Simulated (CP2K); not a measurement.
The system is GeSe.

```
Ge Se
1.0
     4.48847    0.00000    0.00000
     2.24424    3.88713    0.00000
     2.24424    1.29571    3.66482
Ge Se
1 1
Cartesian
  0.0000 0.0000 0.0000
  6.7327 3.8871 2.7486
```

The cell was built by a generator and needn't be a form met in nature.

Base run:

| Property | Result |
| --- | --- |
| Program | CP2K 2026.2 |
| Functional | PBEsol |
| Potentials or basis | POTENTIAL_UZH Ge GTH-PBE-q4, Se GTH-PBE-q6; TZVP-MOLOPT-PBE-GTH basis |
| Density cutoff | 9184 eV |
| k mesh | 7 × 7 × 7 |
| Occupations | fermi-dirac, width 0.05 eV |
| Spin | no spin polarisation |

Its results: band gap on the k mesh 0.10 eV, indirect (least direct gap 0.79 eV); pressure -1.2 GPa.

Problem. The run is repeated on the same cell with these changes: functional from PBEsol to HLE16. What comes out?

Solution. Band gap on the k mesh 0.91 eV, indirect (least direct gap 1.38 eV); pressure -4.7 GPa.

Caveats: the potentials were made for another functional, which shifts forces and pressure; an odd mesh through Γ misses points on the zone boundary, where band edges often lie; the basis of atomic orbitals isn't converged, which shifts pressures, moduli and gaps; the potentials were made for a functional far from this one (some runs).

Run times: of two timed runs behind this (inputs of 2 atoms), the shorter took 13 s of wall time and the longer 14 s, on one thread of Arm Neoverse V1. Launch command: `OMP_NUM_THREADS=1 cp2k.psmp -i gese_charges.inp -o gese_charges.out`. The hosts were shared, so the times are rough.
